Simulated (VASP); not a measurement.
# NaCl (Pm-3m) in VASP: elastic constants with PBE

Aim: the elastic constants of NaCl with PBE.

Everything below comes from runs of VASP 6.6.1. Logs are shortened: lines on timing, memory, paths and dates and some standing lists are left out, and cuts for length are marked.

## (1) The crystal as given

Symmetry: Pm-3m, No. 221, cubic system. The conventional cell has a = 3.025 Å, b = 3.025 Å, c = 3.025 Å, α = 90.00°, β = 90.00°, γ = 90.00°. Na (site symmetry m-3m) is surrounded by 8 Cl at 2.62 Å. Around Cl (site symmetry m-3m) lie 8 Na at 2.62 Å.

Measurements of this composition are mostly on another form, of space group No. 225.

## (2) Elastic constants, PBE

INCAR reads:

```
ALGO = Normal
EDIFF = 1E-8
ENCUT = 600
GGA = PE
IBRION = 6
ISIF = 3
ISMEAR = 0
LASPH = T
LCHARG = T
LREAL = F
LWAVE = F
NBANDS = 14
NELM = 100
NFREE = 2
NSW = 1
POTIM = 0.015
PREC = Accurate
SIGMA = 0.01
```

KPOINTS reads:

```
k-points
0
Gamma
  8 8 8
```

POSCAR reads:

```
NaCl
1.0
    3.0247971975      0.0000000000      0.0000000000
    0.0000000000      3.0247971975      0.0000000000
    0.0000000000      0.0000000000      3.0247971975
Na Cl
1 1
Direct
    0.0000000000      0.0000000000      0.0000000000
    0.5000000000      0.5000000000      0.5000000000
```

Potentials or basis: VASP PAW PBE potentials, release 64 (Na_pv, Cl).

Run with:

```bash
cat potpaw_PBE.64/Na_pv/POTCAR potpaw_PBE.64/Cl/POTCAR > POTCAR
mpirun -np 1 vasp_std > vasp.out
```

OUTCAR:

```text
EDIFF = 1E-8
   ENCUT = 600
   GGA = PE
   IBRION = 6
   ISIF = 3
   ISMEAR = 0
   LASPH = T
   LREAL = F
   NELM = 100
   NFREE = 2
   NSW = 1
   POTIM = 0.015
   PREC = Accurate

 ion  position               nearest neighbor table
   1  0.000  0.000  0.000-   2 2.62   2 2.62   2 2.62   2 2.62   2 2.62   2 2.62   2 2.62   2 2.62

   2  0.500  0.500  0.500-   1 2.62   1 2.62   1 2.62   1 2.62   1 2.62   1 2.62   1 2.62   1 2.62

  LATTYP: Found a simple cubic cell.
 ALAT       =     3.0247971975

  Lattice vectors:

 A1 = (   3.0247971975,   0.0000000000,   0.0000000000)
 A2 = (   0.0000000000,   3.0247971975,   0.0000000000)
 A3 = (   0.0000000000,   0.0000000000,   3.0247971975)

Analysis of symmetry for initial positions (statically):
=====================================================================
 Subroutine PRICEL returns:
 Original cell was already a primitive cell.

 Routine SETGRP: Setting up the symmetry group for a
 simple cubic supercell.

 Subroutine GETGRP returns: Found 48 space group operations
 (whereof 48 operations were pure point group operations)
 out of a pool of 48 trial point group operations.

The static configuration has the point symmetry O_h .

Analysis of symmetry for dynamics (positions and initial velocities):
=====================================================================
 Subroutine PRICEL returns:
 Original cell was already a primitive cell.

 Routine SETGRP: Setting up the symmetry group for a
 simple cubic supercell.

 Subroutine GETGRP returns: Found 48 space group operations
 (whereof 48 operations were pure point group operations)
 out of a pool of 48 trial point group operations.

The dynamic configuration has the point symmetry O_h .

 Subroutine INISYM returns: Found 48 space group operations
 (whereof 48 operations are pure point group operations),
 and found     1 'primitive' translations

----------------------------------------------------------------------------------------

                                     Primitive cell

  volume of cell :      27.6751

  direct lattice vectors                    reciprocal lattice vectors
     3.024797197  0.000000000  0.000000000     0.330600677  0.000000000  0.000000000
     0.000000000  3.024797197  0.000000000     0.000000000  0.330600677  0.000000000
     0.000000000  0.000000000  3.024797197     0.000000000  0.000000000  0.330600677

  length of vectors
     3.024797197  3.024797197  3.024797197     0.330600677  0.330600677  0.330600677

  position of ions in fractional coordinates (direct lattice)
     0.000000000  0.000000000  0.000000000
     0.500000000  0.500000000  0.500000000

  ion indices of the primitive-cell ions
   primitive index   ion index
                 1           1
                 2           2

----------------------------------------------------------------------------------------

 KPOINTS: k-points

Automatic generation of k-mesh.
 Grid dimensions read from file:
 generate k-points for:    8    8    8

 Generating k-lattice:

  Cartesian coordinates                     Fractional coordinates (reciprocal lattice)
[... 115 lines left out ...]
  Direction    XX          YY          ZZ          XY          YZ          ZX
  --------------------------------------------------------------------------------------
  -------------------------------------------------------------------------------------
  Total        5.5423320      5.5423320      5.5423320     -0.0000000     -0.0000000      0.0000000
  in kB      320.8590815    320.8590815    320.8590815     -0.0000000     -0.0000000      0.0000000
  external PRESSURE =     320.8590815 kB  Pullay stress =       0.0000000 kB
[... 89 lines left out ...]
  FREE ENERGIE OF THE ION-ELECTRON SYSTEM (eV)
  ---------------------------------------------------
  free  energy   TOTEN  =        -5.3590303193 eV

  energy  without entropy=       -5.3590303193  energy(sigma->0) =       -5.35903032

[... ionic steps 4 to 14 ...]

--------------------------------------- Ionic step       15  -------------------------------------------

 number of electron      13.9999989 magnetization

------------------------ aborting loop because EDIFF is reached ----------------------------------------
[... 67 lines left out ...]
--------------------------------------- Ionic step       17  -------------------------------------------

 number of electron      13.9999981 magnetization

 Free energy of the ion-electron system (eV)
  ---------------------------------------------------
  ext. energy  EPLUGINS =         0.00000000
  ---------------------------------------------------
  free energy    TOTEN  =        -5.44703068 eV

  energy without entropy =       -5.44703068  energy(sigma->0) =       -5.44703068

 E-fermi :   4.5889     XC(G=0): -10.4959

 val. band max:        4.5416670651   @ k =   0.0000   0.5000   0.5000
 cond. band min:       9.5189703831   @ k =   0.5000   0.5000   0.0000
 fundamental gap:      4.9773033181
 Fermi energy:         4.5889389373

 k-point     1 :       0.0000    0.0000    0.0000
  band No.  band energies     occupation
      1     -17.6828      2.00000
      2     -17.6828      2.00000
      3     -17.6828      2.00000
      4     -11.0835      2.00000
      5       3.5583      2.00000
      6       3.5583      2.00000
      7       3.5583      2.00000
      8      10.6717      0.00000
      9      12.0466      0.00000
     10      12.0475      0.00000
     11      21.9010      0.00000
     12      21.9018      0.00000
     13      21.9018      0.00000
     14      24.9380      0.00000
[... 377 lines left out ...]
      1     -17.8363      2.00000
      2     -17.8016      2.00000
      3     -17.6711      2.00000
      4      -9.3574      2.00000
      5       0.1363      2.00000
      6       0.7762      2.00000
      7       3.7531      2.00000
      8      10.3423      0.00000
      9      15.2112      0.00000
     10      15.4410      0.00000
     11      16.4806      0.00000
     12      20.5660      0.00000
     13      20.9800      0.00000
     14      25.2109      0.00000

 [... further k-points ...]

------------------------ aborting loop because EDIFF is reached ----------------------------------------

  FORCE on cell =-STRESS in cart. coord.  units (eV):
  Direction    XX          YY          ZZ          XY          YZ          ZX
  --------------------------------------------------------------------------------------
  -------------------------------------------------------------------------------------
  Total        5.5426081      5.5445692      5.5445692      0.0000000      0.0000000      0.0000000
  in kB      320.8750636    320.9885967    320.9885967      0.0000000      0.0000000      0.0000000
  external PRESSURE =     320.9507523 kB  Pullay stress =       0.0000000 kB
[... 17 lines left out ...]
  FREE ENERGIE OF THE ION-ELECTRON SYSTEM (eV)
  ---------------------------------------------------
  free  energy   TOTEN  =        -5.4470306778 eV

  energy  without entropy=       -5.4470306778  energy(sigma->0) =       -5.44703068

 INTERNAL STRAIN TENSORS FROM STRAINED CELLS
 ============================================

 INTERNAL STRAIN TENSOR FOR ION    1 for displacements in x,y,z  (eV/Angst):
          X           Y           Z          XY          YZ          ZX
  --------------------------------------------------------------------------------
  x     0.00000     0.00000     0.00000     0.00000     0.00000     0.00000
  y     0.00000     0.00000     0.00000     0.00000     0.00000     0.00000
  z     0.00000     0.00000     0.00000     0.00000     0.00000     0.00000

 INTERNAL STRAIN TENSORS FROM DISPLACED ATOMS
 ============================================

 INTERNAL STRAIN TENSOR FOR ION    1 for displacements in x,y,z  (eV/Angst):
          X           Y           Z          XY          YZ          ZX
  --------------------------------------------------------------------------------
  x     0.00000     0.00000     0.00000     0.00000     0.00000     0.00000
  y     0.00000     0.00000     0.00000     0.00000     0.00000     0.00000
  z     0.00000     0.00000     0.00000     0.00000     0.00000     0.00000

 INTERNAL STRAIN TENSOR FOR ION    2 for displacements in x,y,z  (eV/Angst):
          X           Y           Z          XY          YZ          ZX
  --------------------------------------------------------------------------------
  x     0.00000     0.00000     0.00000     0.00000     0.00000     0.00000
  y     0.00000     0.00000     0.00000     0.00000     0.00000     0.00000
  z     0.00000     0.00000     0.00000     0.00000     0.00000     0.00000

 Eigenvectors and eigenvalues of the dynamical matrix
 ----------------------------------------------------

   1 f  =    8.759532 THz    55.037760 2PiTHz  292.186521 cm-1    36.226495 meV
             X         Y         Z           dx          dy          dz
      0.000000  0.000000  0.000000    -0.777901    0.000000   -0.000000
      1.512399  1.512399  1.512399     0.628387   -0.000000    0.000000
[... 21 lines left out ...]
   6 f/i=    0.013401 THz     0.084202 2PiTHz    0.447014 cm-1     0.055423 meV
             X         Y         Z           dx          dy          dz
      0.000000  0.000000  0.000000    -0.628387    0.000000   -0.000000
      1.512399  1.512399  1.512399    -0.777901   -0.000000    0.000000

--------------------------------------------------------------------------------------------------------

 ELASTIC MODULI CONTR FROM IONIC RELAXATION (kBar)
 Direction    XX          YY          ZZ          XY          YZ          ZX
 --------------------------------------------------------------------------------
 XX           0.0000      0.0000      0.0000      0.0000      0.0000      0.0000
 YY           0.0000      0.0000      0.0000      0.0000      0.0000      0.0000
 ZZ           0.0000      0.0000      0.0000      0.0000      0.0000      0.0000
 XY           0.0000      0.0000      0.0000      0.0000      0.0000      0.0000
 YZ           0.0000      0.0000      0.0000      0.0000      0.0000      0.0000
 ZX           0.0000      0.0000      0.0000      0.0000      0.0000      0.0000
 --------------------------------------------------------------------------------

 TOTAL ELASTIC MODULI (kBar)
 Direction    XX          YY          ZZ          XY          YZ          ZX
 --------------------------------------------------------------------------------
 XX        2361.4718    537.5294    537.5294      0.0000     -0.0000      0.0000
 YY         537.5294   2361.4718    537.5294     -0.0000      0.0000      0.0000
 ZZ         537.5294    537.5294   2361.4718     -0.0000     -0.0000     -0.0000
 XY           0.0000     -0.0000     -0.0000    357.8859      0.0000      0.0000
 YZ          -0.0000      0.0000     -0.0000      0.0000    357.8859      0.0000
 ZX           0.0000      0.0000     -0.0000      0.0000      0.0000    357.8859
 --------------------------------------------------------------------------------
```

Wall time 3.7 min (1 thread of AMD EPYC 9R45 (Zen 5), shared host); peak memory 0.2 GiB.

What came out:

* Elastic constants C11, C12, C44: 268, 86, 36 GPa
* Voigt bulk modulus: 147 GPa
* Highest phonon frequency at Γ, LO-TO splitting left out: 292 cm⁻¹

Phonon frequencies in cm⁻¹ (negative: imaginary):
| q point | frequencies |
| --- | --- |
| (0.000, 0.000, 0.000) | 0 0 0 292 292 292 |

Elastic tensor in Voigt notation (GPa, in the Cartesian axes of the cell as first typed):
```
268  86  86   0   0   0
 86 268  86   0   0   0
 86  86 268   0   0   0
  0   0   0  36   0   0
  0   0   0   0  36   0
  0   0   0   0   0  36
```

Clamped-ion elastic tensor (GPa):
```
268  86  86   0   0   0
 86 268  86   0   0   0
 86  86 268   0   0   0
  0   0   0  36   0   0
  0   0   0   0  36   0
  0   0   0   0   0  36
```

On the elastic constants: the cell is under a pressure of 32.1 GPa, the mean of the first three numbers on the first "in kB" line of OUTCAR. With IBRION = 6, VASP's tables follow a convention in which the nine constants of the upper-left block (C11, C12, …, C33) lack the cell's pressure, while stability, moduli and sound speeds follow from the slopes of stress against strain, which include it. So 32.1 GPa was added to those nine, and the others, such as C44, are unchanged. That makes C11 268 GPa in place of 236, and the Voigt bulk modulus 147 GPa in place of 115. The table in the OUTCAR excerpt is as VASP printed it.

Caveat: the cell is under stress, which shifts elastic constants.
